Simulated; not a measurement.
All numbers below come from an electronic-structure code, DFT PBE, scalar-relativistic, plane waves, PAW. All cells share a 420 eV cutoff and Γ-centred k meshes spaced at most about 0.3 Å⁻¹ (about 0.25 or finer for metals, 2π included). No spin polarisation.

These are static total energies at zero pressure.

Question: Order these relaxed structures of Zr2Nb2F3 by energy, lowest first, with the energy over the lowest of them.
1.

Space group I4/mmm (No. 139). a = 3.340 Å, b = 3.340 Å, c = 19.138 Å, α = 90.00°, β = 90.00°, γ = 90.00°
```json
{"atom": "Zr", "site": "4e", "symmetry": "4mm", "x": "0.0000", "y": "0.0000", "z": "0.1131"}
{"atom": "Nb", "site": "4e", "symmetry": "4mm", "x": "0.5000", "y": "0.5000", "z": "0.2103"}
{"atom": "F", "site": "4e", "symmetry": "4mm", "x": "0.5000", "y": "0.5000", "z": "0.0791"}
{"atom": "F", "site": "2a", "symmetry": "4/mmm", "x": "0.0000", "y": "0.0000", "z": "0.0000"}
```

2.

Space group P-3m1 (No. 164). a = 3.702 Å, b = 3.702 Å, c = 9.268 Å, α = 90.00°, β = 90.00°, γ = 120.00°
| atom | site | symmetry | x | y | z |
| --- | --- | --- | --- | --- | --- |
| Zr | 2d | 3m. | 0.6667 | 0.3333 | 0.8011 |
| Nb | 2d | 3m. | 0.3333 | 0.6667 | 0.5909 |
| F | 2d | 3m. | 0.3333 | 0.6667 | 0.8641 |
| F | 1a | -3m. | 0.0000 | 0.0000 | 0.0000 |

Answer: 1 (0 meV/atom), 2 (432 meV/atom). Counting F atoms around Nb and Zr (those within 1.25 times the shortest such distance or 1.15 times the sum of covalent radii; a plus sign parts nearer from farther groups): cell 1 has Zr 1+4, Nb 1; cell 2 has Zr 3, Nb 1. Origin: cell 1, invented, then shaken at random and relaxed again; cell 2, invented.

In I4/mmm, P-3m1 an odd number of electrons in the primitive cell allows no gap without spin; a larger cell or a magnetic state could open one. A magnetic state wasn't ruled out in cells without spin, among them I4/mmm, P-3m1. Cells relaxed within their symmetry can be saddle points. Some structure types and database cells were kept out of the candidates from the start, so a known form may be missing.
